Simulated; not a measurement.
# Rb2PdI2Cl4 (element-swapped structure): how the settings move a single-point run

How sensitive is a single-point run of Rb2PdI2Cl4 (element-swapped structure) to its settings? A reference run comes first, then three runs with altered input.

Computed with an electronic-structure code (reference: DFT PBE, plane waves, PAW, scalar-relativistic, no spin polarisation, unless a step's input says otherwise).

1 further run of the same task is left out (it didn't finish).

**1. Starting point**

Symmetry: I4/mmm, No. 139, tetragonal system. The conventional cell has a = 8.259 Å, b = 8.259 Å, c = 8.861 Å, α = 90.00°, β = 90.00°, γ = 90.00°. Cl (site symmetry m2m) is surrounded by 1 Pd at 2.39 Å. Rb (site symmetry -4m2) is surrounded by 8 Cl at 3.70 Å and 4 I at 4.22 Å. Around I (site symmetry 4mm) lie 1 I at 2.71 Å and 1 Pd at 3.08 Å. Around Pd (site symmetry 4/mmm) lie 4 Cl at 2.39 Å and 2 I at 3.08 Å.

As a file:

```cif
data_structure
_symmetry_space_group_name_H-M 'I4/mmm'
_symmetry_Int_Tables_number 139
_cell_length_a 8.2592
_cell_length_b 8.2592
_cell_length_c 8.8612
_cell_angle_alpha 90.000
_cell_angle_beta 90.000
_cell_angle_gamma 90.000
_cell_volume 604.46
loop_
_atom_site_label
_atom_site_type_symbol
_atom_site_symmetry_multiplicity
_atom_site_Wyckoff_symbol
_atom_site_fract_x
_atom_site_fract_y
_atom_site_fract_z
_atom_site_occupancy
Cl1 Cl 8 h 0.20430 0.20430 0.00000 1
Rb1 Rb 4 d 0.50000 0.00000 0.25000 1
I1 I 4 e 0.00000 0.00000 0.34730 1
Pd1 Pd 2 a 0.00000 0.00000 0.00000 1
```

**2. Reference**

input.yaml reads:

```yaml
crystal:
  lattice:
    - [-4.129586, 4.129586, 4.430593]
    - [4.129586, -4.129586, 4.430593]
    - [4.129586, 4.129586, -4.430593]
  atoms:
    - { symbol: Cl, position: [0.2043, 0.2043, 0.4086] }
    - { symbol: Cl, position: [0.2043, 0.7957, 0.0] }
    - { symbol: Cl, position: [0.7957, 0.7957, 0.5914] }
    - { symbol: Cl, position: [0.7957, 0.2043, 0.0] }
    - { symbol: Rb, position: [0.25, 0.75, 0.5] }
    - { symbol: Rb, position: [0.75, 0.25, 0.5] }
    - { symbol: I, position: [0.3473, 0.3473, 0.0] }
    - { symbol: I, position: [0.6527, 0.6527, 0.0] }
    - { symbol: Pd, position: [0.0, 0.0, 0.0] }
  symmetry: { tolerance: 0.0003 }
kpoints:
  mp_grid: { grid: [3, 3, 3], shift: [0, 0, 0] }
magnetization:
  spin_polarized: false
scf:
  occupations: { method: fermi_dirac, width: 0.042 }
hamiltonian:
  pseudopotentials: { kind: paw }
  xc: pbe
basis:
  ecutwfc: 420
output:
  forces: true
  stress: true
  eigenvalues: true
```

Launch:

```
$ dft run input.yaml --threads 1 --pin off --max-ram 2560MiB --backend cpu --events-out ev --progress --plain --runs-dir out
```

**3. Variant: dispersion d3bj, xc_grid 3**

input.yaml: that of step 2 with these lines changed.

```diff
@@ -25,4 +25,6 @@
   xc: pbe
+  dispersion: d3bj
 basis:
   ecutwfc: 420
+  xc_grid: 3
 output:
@@ -31 +33,5 @@
   eigenvalues: true
+  write_density: true
+  write_potential: true
+  elf: true
+  volumetric_format: npy
```

**4. Variant: xc rpbe**

input.yaml: that of step 2 with these lines changed.

```diff
@@ -24,3 +24,3 @@
   pseudopotentials: { kind: paw }
-  xc: pbe
+  xc: rpbe
 basis:
@@ -31 +31,5 @@
   eigenvalues: true
+  write_density: true
+  write_potential: true
+  elf: true
+  volumetric_format: npy
```

**5. Changed: starting moments, spin_polarized true, eigensolver.kind davidson, ecutrho_ratio 6, basis.precision f64**

input.yaml reads:

```yaml
crystal:
  lattice:
    - [-4.129586, 4.129586, 4.430593]
    - [4.129586, -4.129586, 4.430593]
    - [4.129586, 4.129586, -4.430593]
  atoms:
    - { symbol: Cl, position: [0.2043, 0.2043, 0.4086], spin: 0.2 }
    - { symbol: Cl, position: [0.2043, 0.7957, 0.0], spin: 0.2 }
    - { symbol: Cl, position: [0.7957, 0.7957, 0.5914], spin: 0.2 }
    - { symbol: Cl, position: [0.7957, 0.2043, 0.0], spin: 0.2 }
    - { symbol: Rb, position: [0.25, 0.75, 0.5], spin: 0.2 }
    - { symbol: Rb, position: [0.75, 0.25, 0.5], spin: 0.2 }
    - { symbol: I, position: [0.3473, 0.3473, 0.0], spin: 0.2 }
    - { symbol: I, position: [0.6527, 0.6527, 0.0], spin: 0.2 }
    - { symbol: Pd, position: [0.0, 0.0, 0.0], spin: 0.2 }
  symmetry: { tolerance: 0.0003 }
kpoints:
  mp_grid: { grid: [3, 3, 3], shift: [0, 0, 0] }
magnetization:
  spin_polarized: true
scf:
  occupations: { method: fermi_dirac, width: 0.042 }
  eigensolver: { kind: davidson }
hamiltonian:
  pseudopotentials: { kind: paw }
  xc: pbe
basis:
  ecutwfc: 420
  ecutrho_ratio: 6
  precision: f64
output:
  forces: true
  stress: true
  eigenvalues: true
```

**Question.** What will these runs give? Wanted: for each run, ending; energy change; pressure; gap; force.

As calculated:

```tsv
run	ending	energy change	pressure (GPa)	gap (eV)	force (eV/Å)	cycles	time
reference	converged	0	-0.4	1.18	0.95	8	5.3 s
1: dispersion d3bj, xc_grid 3	converged	-231.2 meV/atom (offset of the dispersion model)	-1.5	1.18	0.97	8	7 s
2: xc rpbe	converged	not comparable	1.2	1.23	0.92	8	7.1 s
3: starting moments, spin_polarized true, eigensolver.kind davidson, ecutrho_ratio 6, basis.precision f64	converged	0.0 meV/atom	-0.4	1.18	0.95	14	22 s
```

Times don't compare one to one where runs were asked for different outputs or read a saved state (see the inputs); cycles may leave out searches for a lower state.

Residual by cycle in the longest SCF loop of each run; runs are numbered as in the table. The quantity is the density residual dr2, in eV.

```tsv
cycle	reference	run 1	run 2	run 3
1	0.00882	0.00882	0.0225	73
2	0.00324	0.00325	0.00707	6.21
3	0.00103	0.00103	0.00235	3.05
5	1.4e-5	1.4e-5	5.6e-5	0.0768
6	1.2e-6	1.2e-6	6.3e-6	0.0161
7	1.2e-7	1.2e-7	8.4e-7	0.00711
8	1.2e-8	1.2e-8	4.7e-8	0.00653
9	-	-	-	3.5e-4
10	-	-	-	5.1e-5
12	-	-	-	3.4e-7
13	-	-	-	3.3e-8
14	-	-	-	6.4e-9
```

**Reading.** «starting moments, spin_polarized true, eigensolver.kind davidson, ecutrho_ratio 6, basis.precision f64» leaves the energy as it was. The pressure spans -1.5 to 1.2 GPa over the reference and the converged variants. The gap spans 1.18 to 1.23 eV over the reference and the converged variants. The gap of the reference lacks spin-orbit coupling, though the cell holds I.

The reference is no final answer either: the structure is made up and not relaxed.

Timing: 4 of the runs behind this (inputs of 9 atoms) needed 5.3 to 22 s of wall time each, on one thread of Intel Xeon Platinum 8488C (Sapphire Rapids). The hosts were shared with other jobs. The program was a development build.
